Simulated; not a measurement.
## Two states of FeO

```
Fe O
1.0
     0.00000    2.16309    2.16309
     2.16309    0.00000    2.16309
     2.16309    2.16309    0.00000
Fe O
1 1
Direct
  0.00000 0.00000 0.00000
  0.50000 0.50000 0.50000
```

Level: PBEsol, with U_eff = 2.06 eV on Fe d (all-electron-ortho-atomic projectors); 420 eV; 9×9×9 Γ-centred mesh; fermi-dirac occupations (width 0.1 eV); the program, fixed geometry.

State A: Fe1 up (collinear spin). State B: no moments (no spin polarisation).

**Question.** Which state is lower, and how do they differ?

**Answer.** State A is lower by 824.5 meV an atom at zero smearing; in free energy at this smearing B lies +823.9 meV an atom from A.

```csv
state,free energy (meV/atom),largest moment in a small sphere (μB),net moment (μB/cell),gap on mesh (eV),pressure (GPa),largest force (eV/Å)
A,0.0,3.46,4.00,0.04 (under the smearing),-3.5,0.00
B,823.9,0.00,0.00,0.64,-31.8,0.00
```

Origin: a known structure type with other elements, at an estimated volume, so it need not be a known compound. Caveats: another magnetic order, which this cell may not hold, can open a gap; an odd or shifted mesh can miss the band edges, so this level's true gap may be smaller; atoms or cell far from equilibrium.

Time and hardware: of two timed runs behind this (inputs of 2 atoms), the shorter needed 12 s of wall time and the longer 58 s, on one thread (processor not recorded). The program was a development build.
